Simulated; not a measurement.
# LaI2 (MoSi2 type): exact exchange against the cheap answer (a further series)

An exercise on one series of results from a longer session: the logs are not shown, and one member is left open.

Method: DFT at several levels, plane waves, PAW.

2 further runs of the same task are left out: 1 that didn't finish, 1 set aside as unsound or not needed.

### The structure to begin with

The structure is tetragonal, space group I4/mmm (No. 139). Conventional cell: a = 3.915 Å, b = 3.915 Å, c = 14.023 Å, α = 90.00°, β = 90.00°, γ = 90.00°. La (site symmetry 4/mmm) is surrounded by 8 I at 3.35 Å. I (site symmetry 4mm) is surrounded by 4 La at 3.35 Å.

Coordinates:

```
La I
1.0
    -1.95732    1.95732    7.01127
     1.95732   -1.95732    7.01127
     1.95732    1.95732   -7.01127
La I
1 2
Cartesian
  0.0000 0.0000 0.0000
  0.0000 0.0000 5.1254
  0.0000 0.0000 8.8971
```

An earlier run on this cell at PBE gave 1.32 GPa at 35.815 Å³/atom (8×8×8 mesh), no gap.

The cell stays fixed from here on.

Levels to run, all on a 6×6×6 mesh: HSE06 form (fraction 0.15, screening 0.5 Å⁻¹); HSE06 form (fraction 0.45, screening 0.5 Å⁻¹); PBE0 form (fraction 0.35). Hardware: 4 threads of Arm Neoverse V1, shared host.

An earlier series ran PBE on this mesh: volume 35.815 Å³/atom, pressure 1.44 GPa, no gap.

Set-up of the first run:

input.yaml reads:

```yaml
crystal:
  lattice:
    - [-1.9573229482, 1.9573229482, 7.011265169]
    - [1.9573229482, -1.9573229482, 7.011265169]
    - [1.9573229482, 1.9573229482, -7.011265169]
  atoms:
    - { symbol: La, position: [0.0, 0.0, 0.0] }
    - { symbol: I, position: [0.365510896, 0.365510896, 0.0] }
    - { symbol: I, position: [0.634489104, 0.634489104, 0.0] }
basis:
  ecutwfc: 420
  ecutrho_ratio: 4
kpoints:
  mp_grid: { grid: [6, 6, 6] }
hamiltonian:
  xc: { preset: hse06, exx: { coeff: 0.15, omega: 0.5 } }
scf:
  occupations: { method: gaussian, width: 0.05 }
  n_extra_bands: 10
output:
  forces: true
  stress: true
  eigenvalues: true
  populations: true
  hubbard: { sites: [{ species: La, l: f }] }
  dos: { projected: true, de: 0.02 }
```

Started as:

```bash
$ dft run input.yaml --threads 4 --pin off --max-ram 6144MiB --backend cpu --events-out ev --progress --plain --runs-dir out
```

Among the steps run: HSE06 form (fraction 0.15, screening 0.5 Å⁻¹); HSE06 form (fraction 0.45, screening 0.5 Å⁻¹); PBE0 form (fraction 0.35).

One table of the session follows, with a row left open; its other results are not shown here.

It belongs to the step «The sweep». 

| level | pressure (GPa) |
| --- | --- |
| PBE (earlier series) | 1.4 |
| HSE06 form (fraction 0.15, screening 0.5 Å⁻¹) | 1.2 |
| HSE06 form (fraction 0.45, screening 0.5 Å⁻¹) | ? |
| PBE0 form (fraction 0.35) | 0.7 |

Estimate the missing values for HSE06 form (fraction 0.45, screening 0.5 Å⁻¹).

The run gave: pressure (GPa): 0.9. In the column «pressure (GPa)» it lies between PBE0 form (fraction 0.35) (0.7) and HSE06 form (fraction 0.15, screening 0.5 Å⁻¹) (1.2).

Limits of these values: «metal» means no gap on the mesh; bands that overlap can still move apart without opening one. Gaps are over this coarse mesh alone, and total energies of different levels can't be compared. The program warned that the SCF threshold is loose for the stress of this hybrid run. For a metal under a hybrid functional this mesh is coarse. Warnings in the runs' records: stress scf threshold loose, stress exchange threshold loose, filled band counts differ across k points.

Cost: 5 timed runs behind this (inputs of 3 atoms) needed 3 s to 1.9 min of wall time each (median 88 s), on 4 threads of Arm Neoverse V1. Among them: PBE single point, 3 s; PBE fixed-volume relaxation, 44 s. This isn't a like-for-like benchmark. The machines were shared, so the times are rough. The program was a development build.
